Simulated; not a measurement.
The system is TiSe.

```
Ti Se
1.0
     0.00000    3.10300    3.10300
     3.10300    0.00000    3.10300
     3.10300    3.10300    0.00000
Ti Se
1 1
Direct
  0.00000 0.00000 0.00000
  0.25000 0.25000 0.25000
```

The cell comes from a database or a generator and needn't be the stable form of this composition.

Base run:

* Program: an electronic-structure code
* Functional: r2SCAN
* Potentials or basis: built-in PAW
* Cutoff: 500 eV
* Density cutoff: 2000 eV
* k mesh: 8 × 8 × 8
* Occupations: fermi-dirac, width 0.05 eV
* Spin: no spin polarisation
* Hubbard terms: Ti d U = 3 eV

Its results: band gap on the k mesh none (metal or under the smearing width); pressure -8.8 GPa.

After a change of settings the same cell gave: band gap on the k mesh none (metal or under the smearing width); pressure -7.0 GPa. Which change was it?
A. hubbard terms from Ti d U = 3 eV to none; hubbard projectors from ortho-atomic (the default) to none
B. hubbard terms from Ti d U = 3 eV to Ti d U = 2 eV
C. functional from r2SCAN to PBE; cutoff from 500 eV to 420 eV; density cutoff from 2000 eV to 1680 eV; hubbard terms from Ti d U = 3 eV to none; hubbard projectors from ortho-atomic (the default) to none
D. hubbard terms from Ti d U = 3 eV to Ti d U = 6 eV

D.

Caveats: U without spin polarisation on a metal has little footing; the PAW data sets come from PBE, with cores solved anew for the run's functional, which leaves a small shift of forces and pressure; the density of states is complete only up to the lowest level of the last band computed.

Not every run made on this cell is shown here.

Cost: 9 timed runs behind this (inputs of 2 atoms) needed 1.7 to 18 s of wall time each (median 17 s), on 1 to 2 threads of Arm Neoverse V1 or Intel Xeon at 2.3 GHz. Of these: PBE single point, 1.7 s on one thread. Launch command of the longest: `dft run input.yaml --threads 2 --pin off --max-ram 5632MiB --backend cpu --events-out ev --progress --plain --runs-dir out`. The hosts were shared, and the program was a development build.
